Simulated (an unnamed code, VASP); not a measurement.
# One calculation of AlGa3N4, two programs

```
Al Ga N
1.0
     0.00000   -2.25658   -2.25658
     2.25447    4.51315   -2.25658
     4.50879   -2.25652    2.25652
Al Ga N
1 3 4
Cartesian
  2.2580 0.0003 -2.2569
  2.2372 -2.2592 0.0026
  4.5089 0.0015 -0.0015
  0.0146 0.0012 -0.0012
  5.6687 -1.1515 -1.1051
  1.1598 -1.0967 -1.1598
  3.3233 1.1262 -1.1262
  3.3736 -1.1346 1.1346
```

Alike in both runs: functional PBE; k mesh 10 × 10 × 6; occupations gaussian, width 0.02 eV; no spin polarisation.

The unnamed code relaxed the structure, and its values are those at the end. VASP's run is a single point on that final structure, the one shown.

```csv
,VASP,unnamed code
version,VASP 6.6.1,unnamed code
potentials or method,"VASP PAW PBE potentials, release 64 (Al, Ga_d, N)","scalar-relativistic, plane waves, PAW"
plane-wave cutoff (eV),520,420
valence electrons in the cell,62,62
```

|  | VASP | unnamed code | unnamed code less VASP |
| --- | --- | --- | --- |
| gap on the k mesh at the Fermi level (eV) | 2.06 | 2.05 | -0.005 |
| least direct gap on the mesh (eV) | 2.06 | 2.05 | -0.005 |
| pressure (GPa) | 0.0 | 0.0 | 0.00 |
| rms of the force components (eV/Å) | 0.006 | 0.001 | -0.0050 |

A k mesh can miss the band edges. PBE gaps usually lie below the measured ones, often by a third to a half.

Time and hardware:

|  | unnamed code | VASP |
| --- | --- | --- |
| wall time | 78 s | not given |
| run on | 4 threads | 1 core |
| processor | Intel Xeon Platinum 8375C (Ice Lake) | AMD EPYC 9R45 (Zen 5) |
| launch command | `dft run input.yaml --threads 4 --pin off --max-ram 12288MiB --backend cpu --events-out ev --progress --plain --runs-dir out` | `mpirun -np 1 vasp_std > vasp.out` |

Each run was timed once on a shared host, so it is rough. The unnamed code's time covers its whole relaxation, of 5 steps. The unnamed code was a development build.
